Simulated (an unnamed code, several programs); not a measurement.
An ordered 4-atom cell of Ga₂PN on the zincblende lattice (R3m), relaxed with PBE in the unnamed code (plane waves, PAW): the symmetry is R3m (No. 160, trigonal); a = 3.559 Å, c = 17.672 Å in the conventional setting, 16.15 Å³ an atom. Around N lie 4 Ga at 1.97–2.13 Å; around P lie 4 Ga at 2.28–2.37 Å; around Ga lie 3 N at 2.13 Å and 1 P at 2.37 Å; around Ga lie 1 N at 1.97 Å and 3 P at 2.28 Å. The cell was then scaled with its shape and fractional coordinates held, which makes it stiffer than a relaxed compression. Note: simulated data, non-magnetic, for a generated structure that need not be the stable one.

```csv
V (Å³/atom),E (meV/atom)
15.183,21.50
15.668,5.12
16.152,0.00
17.121,16.97
```

Task: Pass a cubic E = c₀ + c₁u + c₂u² + c₃u³, with u = V − 16.031 Å³, through these points.

Result: c₀ = 0.32, c₁ = -5.169, c₂ = 21.348, c₃ = -2.3753 (meV and Å³).

Task: Where is the minimum, and what bulk modulus follows?

Result: dE/du = 0 at u = +0.124, so V₀ = 16.15 Å³. B = V₀ d²E/dV² = 16.15 × (2c₂ + 6c₃u) = 16.15 × 40.934 = 661 meV/Å³, and 1 meV/Å³ is 0.16022 GPa: 106 GPa. A third-order Birch-Murnaghan fit to all five points gives 16.16 Å³ and 105 GPa.

Task: Predict the energy and the pressure at the withheld volume, 16.637 Å³.

Result: With u = +0.606: E ≈ 4.50 meV and P = −dE/dV ≈ -2.90 GPa. The run gives 4.45 meV and, from its stress, -2.88 GPa.

Time and hardware: 5 of the runs behind this (PBE single point; inputs of 4 atoms) took 4.1 to 5.4 s of wall time each (median 5.2 s), on 2 threads of Arm Neoverse V1. Launch command: `dft run input.yaml --threads 2 --pin off --max-ram 2764MiB --backend cpu --events-out ev --progress --plain --runs-dir out`. The hosts were shared, so the times are rough. The unnamed code was a development build.
